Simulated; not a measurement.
Theory: DFT PBE, scalar-relativistic, plane waves, PAW. All cells share a 420 eV cutoff and Γ-centred k meshes spaced at most about 0.3 Å⁻¹ (about 0.25 or finer for metals, 2π included). Spin is collinear in cells that carry moments; the others ran without spin or lost their moments.

Each guess is relaxed in cell and atoms at zero pressure, on a coarse mesh first where it starts far from rest and then on a converged one. The steps can't lower the symmetry of the start, but it can rise. Energies are static (0 K, no zero-point motion).

Two unrelaxed guesses for Ta2NbO3:

A.

Space group R-3m:H (No. 166). a = 4.802 Å, b = 4.802 Å, c = 11.941 Å, α = 90.00°, β = 90.00°, γ = 120.00°
| atom | site | symmetry | x | y | z |
| --- | --- | --- | --- | --- | --- |
| Ta | 6c | 3m | 0.6667 | 0.3333 | 0.2082 |
| Nb | 3b | -3m | 0.3333 | 0.6667 | 0.1667 |
| O | 9e | .2/m | 0.0000 | 0.5000 | 0.0000 |

B.

Space group P4/mmm (No. 123). a = 3.411 Å, b = 3.411 Å, c = 7.435 Å, α = 90.00°, β = 90.00°, γ = 90.00°
```
atom  site  symmetry       x       y       z
  Ta    1b     4/mmm  0.0000  0.0000  0.5000
  Ta    1d     4/mmm  0.5000  0.5000  0.5000
  Nb    1c     4/mmm  0.5000  0.5000  0.0000
   O    2e      mmm. 0.5000  0.0000  0.5000
   O    1a     4/mmm  0.0000  0.0000  0.0000
```

Question: Where do they end, and which end is lower?

Answer: A ends lower, by 0.53 eV/atom. A: R-3m at 13.2 Å³/atom → R-3m at 14.9 Å³/atom; B: P4/mmm at 14.4 Å³/atom → P4/mmm at 14.3 Å³/atom. Counting O atoms around Nb and Ta (those within 1.25 times the shortest such distance or 1.15 times the sum of covalent radii; a plus sign parts nearer from farther groups; the shortest distance is added where it is long for a bond; a slash parts the counts of unlike sites), the end of A has Ta 3, Nb 6 and the end of B has Ta 4/4+2, Nb 12 from 3.0 Å. End of A. Conventional cell: a = 5.108 Å, c = 11.882 Å. Around Ta lie 3 O at 1.97 Å, 3 Nb at 3.03 Å, 3 Ta at 3.24 Å and 1 Nb at 3.29 Å; Nb is surrounded by 6 O at 2.47 Å, 6 Ta at 3.03 Å and 2 Ta at 3.29 Å; O has 2 Ta at 1.97 Å, 2 Nb at 2.47 Å and 4 O at 2.55 Å. End of B. Conventional cell: a = 4.194 Å, c = 4.872 Å. Around Ta on its first site lie 4 O at 2.10 Å, 2 O at 2.44 Å and 4 Ta at 2.97 Å; around Nb lie 2 Ta at 2.44 Å; around O on a site of symmetry mmm lie 4 Ta at 2.10 Å; 2 more sites not described.

Ends held by symmetry can be saddle points. Neither end is the lowest form computed: that has space group P1 (No. 1) and lies 0.38 eV/atom below the better end. These runs have no spin–orbit coupling, which can matter for Ta. In R-3m an odd number of electrons in the primitive cell allows no gap without spin; a larger cell or a magnetic state could open one. A magnetic state wasn't ruled out in cells without spin, among them R-3m. Another magnetic order may lie lower. Some structure types and database cells were kept out of the candidates from the start, so a known form may be missing.
